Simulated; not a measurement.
**RbCl (CsCl type): equation of state and elastic constants**

An exercise on one series of results from a longer session: the logs are not shown, and one member is left open.

Computed with an electronic-structure code (DFT PBE, scalar-relativistic, plane waves, PAW, unless a step's input says otherwise).

1 further run of the same task is left out (it didn't finish).

**Starting point**

Symmetry: Pm-3m, No. 221, cubic system. Conventional cell: a = 4.001 Å, b = 4.001 Å, c = 4.001 Å, α = 90.00°, β = 90.00°, γ = 90.00°. Rb (site symmetry m-3m) has 8 Cl at 3.47 Å as nearest neighbours. Cl (site symmetry m-3m) has 8 Rb at 3.47 Å as nearest neighbours.

Structure file:

```xyz
2
Lattice="4.0013 0.0000 0.0000 0.0000 4.0013 0.0000 0.0000 0.0000 4.0013" Properties=species:S:1:pos:R:3 pbc="T T T"
Rb    0.0000    0.0000    0.0000
Cl    2.0007    2.0007    2.0007
```

This cell comes from an earlier session at PBE: 32.032 Å³/atom at 0.01 GPa, on a 10×10×10 mesh.

Volume factors to run: 0.980, 1.020, 0.960, 1.040, 1.070, 1.100, 0.945.

Set-up of the first run:

input.yaml reads:

```yaml
crystal:
  lattice:
    - [3.97448333, 0.0, 0.0]
    - [0.0, 3.97448333, 0.0]
    - [0.0, 0.0, 3.97448333]
  atoms:
    - { symbol: Rb, position: [0.0, 0.0, 0.0] }
    - { symbol: Cl, position: [0.5, 0.5, 0.5] }
basis:
  ecutwfc: 420
  ecutrho_ratio: 4
kpoints:
  mp_grid: { grid: [10, 10, 10] }
hamiltonian:
  xc: pbe
scf:
  occupations: { method: gaussian, width: 0.05 }
output:
  forces: true
  stress: true
  eigenvalues: true
```

Launch:

```bash
$ dft run input.yaml --threads 2 --pin off --max-ram 2662MiB --backend cpu --events-out ev --progress --plain --runs-dir out
```

Among the steps run: At 0.980 of the relaxed volume; Volume × 1.020; Volume × 0.960; Scaling the volume by 1.040; Scaling the volume by 1.070; Volume × 1.100; Volume × 0.945.

One of the session's tables, all rows but one given; the rest of the session is left out.

It belongs to the step «Energy and pressure against volume». 

| volume (Å³/atom) | energy (meV/atom) | pressure (GPa) | gap (eV) |
| --- | --- | --- | --- |
| 30.270 | 5.65 | 1.08 | 5.00 |
| 30.751 | ? | ? | ? |
| 31.391 | 0.71 | 0.36 | 4.84 |
| 32.032 | 0.00 | 0.01 | 4.76 |
| 32.673 | 0.61 | -0.31 | 4.67 |
| 33.313 | 2.40 | -0.58 | 4.60 |
| 34.274 | 7.01 | -0.94 | 4.49 |
| 35.235 | 13.59 | -1.24 | 4.39 |

**Question.** Estimate the row for volume (Å³/atom) = 30.751.

Worked estimate for «energy (meV/atom)». A straight line through the neighbours (30.270, 5.65) and (31.391, 0.71) gives 5.65 + (0.71 − 5.65) × (30.751 − 30.270) / (31.391 − 30.270) = 3.53; a parabola fitted to 3 rows on both sides gives 2.95.

The run gave: energy (meV/atom): 2.91; pressure (GPa): 0.75; gap (eV): 4.93. In «energy (meV/atom)» the line misses by +0.62 and the parabola by +0.04.

Wall times with 2 atoms in the input, where recorded: PBE single point (8 runs), 1.5 to 9.8 s each; PBE elastic-constant run, 18 s. They ran on 2 threads of Arm Neoverse V1. The times give a sense of scale, and aren't a controlled comparison. The hosts were shared with other jobs. The program was a development build.
